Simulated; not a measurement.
Level of theory: DFT PBE, scalar-relativistic, plane waves, PAW. Settings: cutoff 420 eV, Γ-centred meshes spaced at most about 0.3 Å⁻¹, and about 0.25 Å⁻¹ or finer for metals (2π included), Gaussian smearing. No spin polarisation.

Each guess is relaxed in cell and atoms at zero pressure, on a coarse mesh first where it starts far from rest and then on a converged one. The steps can't lower the symmetry of the start, but it can rise. Energies are static (0 K, no zero-point motion).

Two unrelaxed guesses for BiTe₃O:

A.

```cif
data_structure
_symmetry_space_group_name_H-M 'P6/mmm'
_symmetry_Int_Tables_number 191
_cell_length_a 5.9261
_cell_length_b 5.9261
_cell_length_c 4.7958
_cell_angle_alpha 90.000
_cell_angle_beta 90.000
_cell_angle_gamma 120.000
_cell_volume 145.86
loop_
_atom_site_label
_atom_site_type_symbol
_atom_site_symmetry_multiplicity
_atom_site_Wyckoff_symbol
_atom_site_fract_x
_atom_site_fract_y
_atom_site_fract_z
_atom_site_occupancy
Bi1 Bi 1 a 0.00000 0.00000 0.00000 1
Te1 Te 3 f 0.50000 0.00000 0.00000 1
O1 O 1 b 0.00000 0.00000 0.50000 1
```

B.

```cif
data_structure
_symmetry_space_group_name_H-M 'Pm-3m'
_symmetry_Int_Tables_number 221
_cell_length_a 5.3105
_cell_length_b 5.3105
_cell_length_c 5.3105
_cell_angle_alpha 90.000
_cell_angle_beta 90.000
_cell_angle_gamma 90.000
_cell_volume 149.76
loop_
_atom_site_label
_atom_site_type_symbol
_atom_site_symmetry_multiplicity
_atom_site_Wyckoff_symbol
_atom_site_fract_x
_atom_site_fract_y
_atom_site_fract_z
_atom_site_occupancy
Bi1 Bi 1 a 0.00000 0.00000 0.00000 1
Te1 Te 3 c 0.00000 0.50000 0.50000 1
O1 O 1 b 0.50000 0.50000 0.50000 1
```

**Question.** Which guess leads to the lower structure, and by how much?

**Answer.** A ends lower, by 37 meV/atom. A: P6/mmm at 29.2 Å³/atom → P6/mmm at 31.6 Å³/atom; B: Pm-3m at 30.0 Å³/atom → Pm-3m (antiperovskite type) at 24.7 Å³/atom. Counting Bi or Te atoms around O (for each partner element, those within 1.25 times its shortest distance or 1.15 times the sum of covalent radii, where it is the nearest in units of that sum or under 1.3; the shortest distance is added where it is long for a bond), the end of A has O 2 and the end of B has O 6 from 2.5 Å. End of A. Conventional cell: a = 6.564 Å, c = 4.239 Å. Bi has 2 O at 2.12 Å and 6 Te at 3.28 Å; Te is surrounded by 2 Bi at 3.28 Å, 4 Te at 3.28 Å, 4 O at 3.91 Å and 2 Te at 4.24 Å; around O lie 2 Bi at 2.12 Å and 12 Te at 3.91 Å. End of B. Conventional cell: a = 4.978 Å. Around Bi lie 12 Te at 3.52 Å; Te is surrounded by 2 O at 2.49 Å, 4 Bi at 3.52 Å and 8 Te at 3.52 Å; O has 6 Te at 2.49 Å.

Ends held by symmetry can be saddle points. Neither end is the lowest form computed: that has space group P4/mmm (No. 123) and lies 83 meV/atom below the better end. Even the lowest of the cells shown lies +0.08 eV/atom against the elements. These runs have no spin–orbit coupling, which can matter for Bi and Te. In P6/mmm, Pm-3m an odd number of electrons in the primitive cell allows no gap without spin; a larger cell or a magnetic state could open one. Some candidate types were left out of the draw beforehand, so a known form may be missing.
